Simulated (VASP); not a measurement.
Runs of VASP 6.6.1 on CsCrBr3. It takes space group Pm-3m (No. 221, cubic). Conventional cell: a = 5.363 Å, b = 5.363 Å, c = 5.363 Å, α = 90.00°, β = 90.00°, γ = 90.00°. Around Cr (site symmetry m-3m) lie 6 Br at 2.68 Å. Br (site symmetry 4/mmm) is surrounded by 2 Cr at 2.68 Å. Around Cs (site symmetry m-3m) lie 12 Br at 3.79 Å. The cell was built by a generator and needn't be a form met in nature.

| task | level | U | cell | k mesh | cutoff (eV) | gap on the mesh (eV) | pressure (GPa) | moment (μB) | relaxed volume (Å³/atom) |
| --- | --- | --- | --- | --- | --- | --- | --- | --- | --- |
| single point | PBE | - | Pm-3m, 30.84 Å³/atom | 3 × 3 × 3 | 520 | none | 0.0 | 4.00 | - |
| single point | PBE+U | Cr d U = 3.0 eV | P4/mmm, 32.13 Å³/atom | 3 × 3 × 3, shifted | 520 | none | 0.0 | 4.00 | - |
| relaxation of cell and atoms | PBE | - | relaxed | 3 × 3 × 3 | 600 | none | 0.0 | 4.00 | (a) |
| relaxation of cell and atoms | PBE+U | Cr d U = 3.0 eV | relaxed | 3 × 3 × 3, shifted | 600 | none | 0.0 | 4.00 | 31.86 |

Alike in all rows: potentials or basis VASP PAW PBE potentials, release 64 (Cr_pv, Br, Cs_sv); spin collinear, typed start; smearing fermi-dirac 0.1 eV; the mesh is coarse, so values aren't converged.

**Question.** Estimate the missing entries.

**Answer.** (a) 30.89.

Caveats: all runs use coarse meshes; semilocal functionals often make such compounds metallic where correlation or magnetic order opens a gap, which also shifts bond lengths (some runs).

A k mesh can miss the band edges, and the runs leave out spin-orbit coupling on Br, Cs.

A gap of «none» marks a metal or a gap under the smearing width.

Wall-clock times with 5 atoms in the input: PBE single point, 34 s; PBE+U single point, 51 s; PBE+U cell relaxation, 2 min; PBE cell relaxation, 2.1 min. They ran on one MPI rank of Intel Xeon Platinum 8559C (Emerald Rapids). Launch command: `mpirun -np 1 vasp_std > vasp.out`. Each time covers all that its run computed. The hosts were shared, so the times are rough.
